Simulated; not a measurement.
## Ca₃Sn₃N₂: a first pass over candidate cells

All numbers below come from DFT PBE, scalar-relativistic, plane waves, PAW. Each cell gets a short relaxation within its symmetry: 420 eV, a coarse mesh through Γ, smearing of 0.2 eV, at most 16 steps to 0.08 eV/Å and 0.8 GPa. No spin polarisation. Energies are free energies per atom, good to about 0.1 eV/atom between metallic cells, end volumes are rough, and groups of ends are read at 0.1 Å.

The candidates are structure types from databases with the species swapped, cells proposed by chemical analogy and random cells on Wyckoff sites, with guessed sizes.

| # | made from | sites | V start (Å³/atom) |
| --- | --- | --- | --- |
| 1 | random sites (Pm-3m) | Ca 3c; Sn 3d; N 1b, 1a | 26.1 |
| 2 | random sites (I4/mmm) | Ca 2a, 4c; Sn 4e, 2b; N 4e | 23.4 |
| 3 | V3Si2Mo3 cell (R32) | Ca 9d; Sn 9e; N 6c | 19.2 |
| 4 | proposed by analogy (P-62m) | Ca 3g; Sn 3f; N 2c | 21.1 |
| 5 | random sites (P6/mmm) | Ca 2e, 1a; Sn 3f; N 2d | 26.1 |
| 6 | random sites (Pm-3m) | Ca 3d; Sn 3c; N 1b, 1a | 21.9 |
| 7 | random sites (P4/mmm) | Ca 2e, 1d; Sn 1a, 2h; N 2g | 26.1 |
| 8 | random sites (I4/mmm) | Ca 4e, 2a; Sn 4d, 2b; N 4c | 22.6 |
| 9 | random sites (Cmmm) | Ca 4i, 2c; Sn 4f, 2d; N 2a, 2b | 23.4 |
| 10 | random sites (P4/mmm) | Ca 2g, 1c; Sn 2e, 1a; N 1d, 1b | 27.1 |
| 11 | La2Tl3Pb3 cell (Pmmm) | Ca 1g, 1b, 1d; Sn 2t, 1e; N 2q | 20.7 |
| 12 | random sites (R-3m) | Ca 9d; Sn 9e; N 3b, 3a | 24.8 |
| 13 | random sites (P4/mmm) | Ca 1b, 2g; Sn 2e, 1d; N 2f | 23.9 |
| 14 | random sites (P-3m1) | Ca 2c, 1a; Sn 3f; N 2d | 23.0 |
| 15 | random sites (P6/mmm) | Ca 2d, 1a; Sn 3g; N 2c | 22.9 |
| 16 | random sites (P6/mmm) | Ca 3f; Sn 2c, 1b; N 2d | 22.4 |
| 17 | random sites (P-6m2) | Ca 3j; Sn 3k; N 2g | 21.9 |
| 18 | random sites (R3m) | Ca 9b; Sn 9b; N 3a, 3a | 25.8 |
| 19 | Ti3In3Rh2 cell (P-62m) | Ca 3g; Sn 3f; N 2c | 21.3 |
| 20 | proposed by analogy (Pm-3m) | Ca 3c; Sn 3d; N 1a, 1b | 21.1 |
| 21 | random sites (P6/mmm) | Ca 3f; Sn 2d, 1a; N 2c | 21.9 |
| 22 | random sites (Cmmm) | Ca 4i, 2a; Sn 4j, 2d; N 4l | 26.1 |
| 23 | Ca2Tl3Pb3 cell (Pmmm) | Ca 1d, 1e, 1g; Sn 2t, 1b; N 2q | 21.6 |
| 24 | Y2In3Sn3 cell (Pmmm) | Ca 2t, 1g; Sn 1e, 1d, 1b; N 2q | 22.0 |
| 25 | proposed by analogy (P-3m1) | Ca 1a, 2d; Sn 2d, 1b; N 2d | 21.1 |
| 26 | proposed by analogy (P4/mmm) | Ca 1a, 2h; Sn 2g, 1d; N 2g | 21.1 |
| 27 | random sites (Cmmm) | Ca 4f, 2b; Sn 2a, 4l; N 4j | 26.3 |
| 28 | Nb3V3Ge2 cell (R32) | Ca 9e; Sn 9d; N 6c | 21.4 |
| 29 | random sites (P-6m2) | Ca 2g, 1e; Sn 1d, 1f, 1c; N 2g | 24.6 |
| 30 | random sites (I4/mmm) | Ca 2a, 4c; Sn 4e, 2b; N 4d | 21.1 |

Q: Which candidates end lowest after the short relaxation, and how do the others rank?

A: The lowest end has space group P-3m1 (No. 164) and 22.6 Å³/atom; only candidate 25 reaches it. The lowest start before relaxing, candidate 25, is that one. 1 other end lies within 0.1 eV/atom of it, so the top isn't resolved yet.

```tsv
#	E start (eV/atom)	E end (eV/atom)	end group	V end (Å³/atom)	finished	same end as
25	0.10	0.00	P-3m1	22.6	yes	-
26	0.17	0.07	P4/mmm	22.3	yes	-
23	0.88	0.19	Pmmm	25.1	stopped early	-
11	0.90	0.20	Pmmm	25.3	stopped early	23
28	1.02	0.27	R32	22.1	stopped early	-
19	0.44	0.34	P-62m	20.8	yes	-
3	1.09	0.36	R32	22.0	stopped early	-
4	0.39	0.37	P-62m	20.9	yes	19
29	1.44	0.39	P-6m2	28.0	yes	-
17	2.55	0.43	P-6m2	32.0	yes	-
24	0.86	0.45	Pmmm	22.7	yes	-
21	2.06	0.48	P6/mmm	32.1	yes	-
9	0.90	0.48	Cmmm	25.8	yes	-
18	2.19	0.51	R3m	33.8	stopped early	-
22	3.83	0.56	Cmmm	27.3	yes	-
10	1.21	0.56	P4/mmm	29.6	yes	-
27	5.36	0.57	Cmmm	39.4	yes	-
8	1.31	0.81	I4/mmm	25.7	stopped early	-
12	1.09	0.96	R-3m	22.9	yes	-
2	2.26	1.00	I4/mmm	37.1	yes	-
20	1.34	1.19	Pm-3m	25.9	yes	-
6	1.29	1.19	Pm-3m	25.7	yes	20
1	1.19	1.19	Pm-3m	26.1	yes	20
14	2.31	1.19	P-3m1	38.6	yes	-
30	2.12	1.27	I4/mmm	24.5	yes	-
16	5.96	1.53	P6/mmm	46.9	yes	-
7	1.95	1.62	P4/mmm	37.2	yes	-
15	5.08	1.78	P6/mmm	47.6	yes	-
13	3.15	1.83	P4/mmm	38.9	yes	-
5	2.26	1.92	P6/mmm	36.9	yes	-
```

Energies count from the lowest end; groups are read at 0.1 Å. Cells stopped early, at the step cap or the time limit, are upper bounds. Ends are matched loosely, so a merged end can be a slightly distorted copy, and ends listed apart can be strained forms of one structure.

The runs shown took about 20 CPU minutes on Intel(R) Xeon(R) 6975P-C (Granite Rapids), a shared host. Some candidate types were left out of the draw beforehand, so a known form may be missing.
